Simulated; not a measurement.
GaP (wurtzite) under strain

GaP in the wurtzite structure, relaxed with r2SCAN in a plane-wave code. Space group P6_3mc (No. 186), hexagonal; a = 3.842 Å, c = 6.337 Å in the conventional setting, 20.25 Å³ an atom. Ga is surrounded by 4 P at 2.36–2.37 Å; P is surrounded by 4 Ga at 2.36–2.37 Å.

The axes x, y and z are those of this cell:
```xyz
4
Lattice="3.8421 0.0000 0.0000 -1.9211 3.3274 0.0000 0.0000 0.0000 6.3370" Properties=species:S:1:pos:R:3 pbc="T T T"
Ga    0.0000    2.2182    0.0037
Ga    1.9211    1.1091    3.1722
P     0.0000    2.2182    2.3726
P     1.9211    1.1091    5.5411
```

Unstrained: The PBE gap is direct at Γ: 1.371 eV. r2SCAN gives a direct gap of 1.740 eV at Γ. HSE06 gives a direct gap of 2.175 eV at Γ. Meshes: PBE 12×12×4, r2SCAN 12×12×4, HSE06 6×6×4. Strains are changes of length per length, and xy shears are angles. After each strain the atoms were relaxed again with r2SCAN within the symmetry that the strain leaves, so tilts or polar shifts that break it weren't tested; points keep the names that they have in the unstrained zone. (Calculated; spin-unpolarised; the phase may be known or hypothetical.)

Changes of the least gap in eV (an overlap counts as a negative gap):
```csv
strain,volume change (%),space group,PBE,r2SCAN,HSE06,"energy rise, r2SCAN (meV/atom)"
uniaxial +3.62 % along z,+3.6,P6_3mc,-0.050,+0.014,+0.048,15.5
"xy shear, engineering strain (angle) +2.66 %",0.0,P2_1,-0.112,-0.243,–,2.6
```

Uniaxial +3.62 % along z, other directions held. r2SCAN: the gap goes from 1.740 to 1.754 eV (+0.014 eV); it turns from direct (Γ) to indirect (Γ → (0, 0.417, 1/4)). HSE06: the gap goes from 2.175 to 2.223 eV (+0.048 eV); with r2SCAN the top three valence levels at Γ, grouped 2+1 from the top over 195 meV, become 2+1 over 424 meV. Stress change with r2SCAN, compression positive: xx -1.03, yy -1.03, zz -6.53 GPa.

Xy shear, engineering strain (angle) +2.66 %. r2SCAN: the gap goes from 1.740 to 1.497 eV (-0.243 eV); it turns from direct (Γ) to indirect (Γ → M [(-1/2, -1/2, 0)]); with r2SCAN the top three valence levels at Γ, grouped 2+1 from the top over 195 meV, become 1+1+1 over 287 meV. Stress change with r2SCAN, compression positive: xx -0.01, yy +0.06, zz -0.01, xy -1.56 GPa.

The meshes of the hybrids are coarse, so their gaps aren't converged to the digits shown.

The splittings at Γ are without spin-orbit coupling, which regroups them where it is of like size or larger.

Wall-clock times with 4 atoms in the input: PBE single point (3 runs), 3.5 to 12 s each; r2SCAN single point (3 runs), 7.6 to 26 s each; HSE06 single point (2 runs), 71 s to 2.7 min each. They ran on 2 to 4 threads of Intel Xeon Platinum 8375C (Ice Lake), where recorded. Launch command of the longest: `dft run input.yaml --threads 2 --pin off --max-ram 2211MiB --backend cpu --events-out ev --progress --plain --runs-dir out`. This isn't a like-for-like benchmark. Some hosts were shared, and the program was a development build.
